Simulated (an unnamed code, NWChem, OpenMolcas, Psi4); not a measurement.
## A correction line for SVWN5/6-311+G**: atomisation enthalpy at 298 K

The atomisation enthalpy at 298 K in kJ/mol of 6 O-containing molecules: x at SVWN5/6-311+G**, y from tabulated heats of molecules and atoms (Active Thermochemical Tables, CRC Handbook of Chemistry and Physics, NIST-JANAF tables). Shapes, held fixed at every level: PBE0-D4/def2-TZVP. Flexible molecules stand in one conformer, not always the lowest. Computed values hold a harmonic thermal term (PBE0-D4/def2-TZVP) and the atoms' spin-orbit lowering. Programs: unnamed code, NWChem 7.3.0, OpenMolcas 26.06, Psi4 1.11. A level may come from different programs for different species; with the same settings they agree closely.

| molecule | x (kJ/mol) | y (kJ/mol) |
| --- | --- | --- |
| SO3 (sulfur trioxide) | 1672 | 1420 |
| HNO3 (peroxynitrous acid) | 1965 | 1451 |
| SO2F2 (sulfuryl fluoride) | 1974 | ? |
| C3O2 (carbon suboxide) | 3347 | 2745 |
| C2H4O2 (methyl formate) | 3699 | 3162 |
| C2H4O2 (acetic acid) | 3776 | 3236 |

Question: Fit y = c + s·x to the known rows and predict y for SO2F2.

Answer: 
1. Means of the 5 rows: x = 2891.80, y = 2402.8.
2. Σ(Δx)² = 3987459, Σ(Δx·Δy) = 3586259, so the slope is 3586259/3987459 = 0.89938.
3. Intercept: 2402.8 − (0.89938) × 2891.80 = -198.0. The largest residual of the fit is 118.
4. SO2F2: -198.0 + 0.89938 × 1974 = 1577 kJ/mol.

The tabulated heats give 1693 kJ/mol, so the prediction is off by -116 kJ/mol, within the largest residual. Uncorrected, SVWN5/6-311+G** misses it by +281 kJ/mol, and the other rows by 489 on average. The line overshoots: the miss goes from +281 to -116. Left out in turn, the other rows are missed by 135 kJ/mol on average. The heats of SO2F2 come from older tables and can be uncertain by 10 kJ/mol or more.

Time and hardware: 47 timed runs behind this, on 1 to 4 threads of various AMD EPYC, Arm Neoverse and Intel Xeon processors (where recorded). For example: PBE0-D4/def2-TZVP vibrational analysis in the unnamed code (6 runs, 4 to 8 atoms), 11 to 68 s each on 2 to 4 threads. Each time covers all that its run computed. Some hosts were shared, and the unnamed code was a development build.
